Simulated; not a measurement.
**Al3Ru2 (P4/mmm)**

Theory: DFT PBE, scalar-relativistic, plane waves, PAW.

Plane waves to 420 eV, a k mesh through Γ of 8×8×8 on the computed 5-atom cell and Gaussian smearing (0.10 eV); collinear spin from starting moments 0.0 0.0 0.0 0.7 0.7 μB.

The structure is relaxed at this level of theory with its symmetry kept, and needn't be the ground state of this composition.

```
CELL_PARAMETERS angstrom
4.71540 0.00000 0.00000
0.00000 4.71540 0.00000
0.00000 0.00000 4.62631
ATOMIC_POSITIONS crystal
Al 0.00000 0.50000 0.50000
Al 0.50000 0.00000 0.50000
Al 0.50000 0.50000 0.50000
Ru 0.00000 0.50000 0.00000
Ru 0.50000 0.00000 0.00000
```

| Property | Result |
| --- | --- |
| Space group | P4/mmm (No. 123) |
| Volume per atom | 20.57 Å³ |
| Formation energy from the elements' standard states (uncorrected) | +1.270 eV/atom |
| Kohn–Sham band gap | none (metal) |
| Density of states at the Fermi level | 3.6 states/eV per cell |
| Orbital (Löwdin) character within 0.5 eV of the Fermi level | Ru 4d 77 %, Al 3p 15 % |
| Bader charge by site (e) | Al (2 in the cell) 0.47, Al (1 in the cell) 1.13, Ru (2 in the cell) -1.04 |
| Total moment | 1.45 μB per cell |
| Moment by site (μB) | Ru4 0.60, Ru5 0.60 |

Only this magnetic start was tried.

Another cell of Al3Ru2 relaxed alike, in P6_3/m, lies 1.31 eV/atom lower, so this cell isn't the stable form at this level.

The cell was found from a structure generator's guess, not taken from experiment. Löwdin shares on free-atom orbitals overweight diffuse shells.

Timing: 3 of the runs behind this (inputs of 5 to 10 atoms) needed 3.1 to 4.7 min of wall time each, on one thread of Intel Xeon at 2.5 GHz (Skylake/Cascade Lake). Launch command: `dft run input.yaml --threads 1 --pin off --max-ram 2560MiB --backend cpu --events-out ev --progress --plain --runs-dir out`. The hosts were shared, so the times are rough. The program was a development build.
